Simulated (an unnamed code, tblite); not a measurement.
SiSnHF: GFN2-xTB, run from Python

These are simulated results from tblite 0.8.0, not measurements. The cell was built from a prototype and was relaxed with r2SCAN in plane waves (unnamed code). It may be hypothetical. It is a single sheet, repeated along a and b, with vacuum along c. All runs are without spin polarisation.

The sheet's in-plane cell has a = 4.353 Å, b = 4.353 Å (γ = 120.0°), and its outermost atoms lie 4.09 Å apart along the normal. Si has 1 H at 1.50 Å and 3 Sn at 2.60 Å; Sn has 1 F at 1.92 Å and 3 Si at 2.60 Å; H has 1 Si at 1.50 Å and 6 H at 4.35 Å; F has 1 Sn at 1.92 Å.

tblite solves periodic systems at the zone centre alone, so the script builds a cluster of 3×3×1 conventional cells (36 atoms), which folds in a coarse mesh of k points.

run.py reads:

```python
import json
from ase import Atoms
from ase.build import make_supercell
from ase.units import Bohr, GPa, Hartree
from tblite.interface import Calculator

atoms = Atoms(['Si', 'Sn', 'H', 'F'],
              cell=[[4.353261, -0.0, -0.0], [-2.17663, 3.770034, 0.0], [-0.0, 0.0, 31.805467]],
              scaled_positions=[[0.333333, 0.666667, 0.325254], [0.666667, 0.333333, 0.304097], [0.333333, 0.666667, 0.372356], [0.666667, 0.333333, 0.243828]],
              pbc=True)
cluster = make_supercell(atoms, [[3, 0, 0], [0, 3, 0], [0, 0, 1]])
calc = Calculator('GFN2-xTB', cluster.numbers, cluster.positions / Bohr, lattice=cluster.cell[:] / Bohr, periodic=cluster.pbc)
calc.set('temperature', 0.02 / Hartree)
calc.set('max-iter', 150)
res = calc.singlepoint()
levels = res.get('orbital-energies') * Hartree
nv = round(res.get('orbital-occupations').sum() / 2)
cells = len(cluster) // len(atoms)
out = {'energy_per_cell': res.get('energy') * Hartree / cells, 'homo': levels[nv - 1], 'lumo': levels[nv],
       'stress': (-res.get('virial') * Hartree / cluster.get_volume() / GPa).tolist(), 'charges': res.get('charges')[:len(atoms)].tolist(), 'electrons': 2 * nv / cells}
json.dump(out, open('results.json', 'w'))
for key, value in out.items():
    print(key, value)
```

Command: `python run.py`.

Output:

```
------------------------------------------------------------
  cycle        total energy    energy error   density error
------------------------------------------------------------
      1     -80.93644580659  -8.1070101E+01   2.5367554E-01
      2     -81.98516459768  -1.0487188E+00   4.6651389E-01
      3     -82.04381841374  -5.8653816E-02   4.1432087E-01
      4     -81.98507105539   5.8747358E-02   3.7223603E-01
      5     -81.88605418113   9.9016874E-02   7.6750986E-02
      6     -82.06136520595  -1.7531102E-01   2.4430449E-02
      7     -82.06398669018  -2.6214842E-03   1.9335540E-02
      8     -82.06420484446  -2.1815428E-04   7.8037908E-03
      9     -82.06423233660  -2.7492140E-05   3.1407154E-03
     10     -82.06426081342  -2.8476823E-05   1.6500242E-03
     11     -82.06429725367  -3.6440248E-05   4.1938767E-04
     12     -82.06429818042  -9.2675187E-07   1.8165573E-04
     13     -82.06429830123  -1.2080869E-07   1.5894297E-04
     14     -82.06429839090  -8.9667196E-08   1.0744299E-04
     15     -82.06429841373  -2.2836630E-08   7.9211649E-05
     16     -82.06429841541  -1.6794104E-09   6.4183722E-05
     17     -82.06429840729   8.1252978E-09   1.0408074E-04
     18     -82.06429840511   2.1735787E-09   1.0874605E-04
     19     -82.06429840219   2.9273508E-09   5.9734457E-05
     20     -82.06429841146  -9.2715595E-09   5.9690641E-05
     21     -82.06429842313  -1.1674189E-08   4.3733962E-06
------------------------------------------------------------

energy_per_cell -248.1203670234133
homo -10.123370784285353
lumo -10.123337965187583
stress [[1.0336985522151851, 2.3591283427306684e-05, -1.7013620050195888e-05], [2.3591283427303255e-05, 1.0337260038388216, 9.111758556840652e-06], [-1.701362005020055e-05, 9.111758556844115e-06, -0.1466548989561978]]
charges [0.2973300223906382, 0.12577959877953948, -0.1278749464757396, -0.2952353779150094]
electrons 16.0
```

The cycle table is in hartree for the whole cluster, and the lines after it are in eV (the energy for one cell). The printed stress is in GPa and positive in compression, and the pressure is its mean diagonal, here averaged over the vacuum too.

GFN2-xTB gives no gap at the points read. On the same cell, plane-wave PBE (unnamed code, 12×12×1 k points and the special points) gives a gap of 0.95 eV and r2SCAN a gap of 1.21 eV; on shared hosts these took about 30 and 66 core-seconds on the 4-atom cell. Spin-orbit coupling, left out in all these runs, can cut or reorder the gap by tenths of an eV, up to about 1 eV with Pb or Bi. This method closes a gap that PBE finds, a failure in kind.

xTB was fitted mostly to molecules, and a small cluster samples few k points, so gaps, pressures and kinks along a curve can be far from a solid's.

No spin-orbit coupling is included; it can move band edges with weight on the heavy atoms by tenths of an eV.
